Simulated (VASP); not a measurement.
Input of a VASP 6.6.1 run:

Contents of INCAR:

```
SYSTEM = HgS
ALGO = Fast
EDIFF = 1E-6
ENCUT = 520
GGA = PE
ISIF = 2
ISMEAR = -1
LASPH = .TRUE.
LCHARG = .FALSE.
LREAL = .FALSE.
LWAVE = .FALSE.
NBANDS = 16
NELM = 80
PREC = Accurate
SIGMA = 0.02
```

KPOINTS

```
k-points
0
G
  8 8 8
  0 0 0
```

File POSCAR:

```
HgS
1.0
    0.0000000000      2.7816106281      2.7816106281
    2.7816106281      0.0000000000      2.7816106281
    2.7816106281      2.7816106281      0.0000000000
Hg S
1 1
Direct
    0.0000000000      0.0000000000      0.0000000000
    0.5000000000      0.5000000000      0.5000000000
```

Potentials or basis: VASP PAW PBE potentials, release 64 (Hg, S).

Launch:

```console
$ cat potpaw_PBE.64/Hg/POTCAR potpaw_PBE.64/S/POTCAR > POTCAR
$ mpirun -np 1 vasp_std > vasp.out
```

Task: Estimate the band gap on the k mesh.

Result: None (metal or under the smearing width).

Task: What does it give for the pressure?

Result: 0.3 GPa.

The run has no spin-orbit coupling, so splittings on Hg are missing.

Run time: the PBE single point behind this (2 atoms in its input) needed 20 s of wall time on one MPI rank of Intel Xeon Platinum 8488C (Sapphire Rapids). The host was shared, so the time is rough.
